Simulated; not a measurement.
The calculation used an electronic-structure code, DFT PBE, scalar-relativistic, plane waves, PAW. Settings: cutoff 420 eV, Γ-centred meshes spaced at most about 0.3 Å⁻¹, and about 0.25 Å⁻¹ or finer for metals (2π included), Gaussian smearing. No spin polarisation.

All energies are static (0 K, no zero-point motion).

Problem. Order these relaxed structures of Sr3Ta2O by energy, lowest first, with the energy over the lowest of them.
A. Space group P6/mmm (No. 191), hexagonal, a = 7.200 Å, c = 6.204 Å. Sr is surrounded by 4 Sr at 3.60 Å, 4 Ta at 3.80 Å and 4 O at 4.75 Å; around Ta lie 1 O at 1.90 Å, 1 Ta at 2.41 Å, 6 Sr at 3.80 Å and 1 Ta at 3.80 Å; O has 2 Ta at 1.90 Å, 2 Ta at 4.31 Å and 12 Sr at 4.75 Å.
B. Space group P-6m2 (No. 187), hexagonal, a = 5.622 Å, c = 5.840 Å. Around Sr on its first site lie 2 O at 2.92 Å, 3 Sr at 3.25 Å and 6 Ta at 3.46 Å; Sr on its second site is surrounded by 2 Sr at 2.92 Å, 3 O at 3.25 Å and 6 Ta at 3.67 Å; Ta is surrounded by 1 Ta at 2.40 Å, 1 Ta at 3.44 Å, 6 Sr at 3.46 Å, 3 Sr at 3.67 Å and 3 O at 3.67 Å; around O lie 2 Sr at 2.92 Å, 3 Sr at 3.25 Å and 6 Ta at 3.67 Å; 1 more site not described.

Solution. A (0 meV/atom), B (352 meV/atom). Counting Sr or Ta atoms around O (for each partner element, those within 1.25 times its shortest distance or 1.15 times the sum of covalent radii, where it is the nearest in units of that sum or under 1.3): A has O 2; B has O 5. Both come from invented guesses. The lowest form computed isn't among them: it has space group P4mm (No. 99), 27.8 Å³/atom and lies 0.33 eV/atom below the best shown. Even the lowest of the cells shown lies +0.50 eV/atom against the elements.

Spin–orbit coupling, which can matter for Ta, is left out. Cells relaxed within their symmetry can be saddle points. Some candidate types were left out of the draw beforehand, so a known form may be missing.
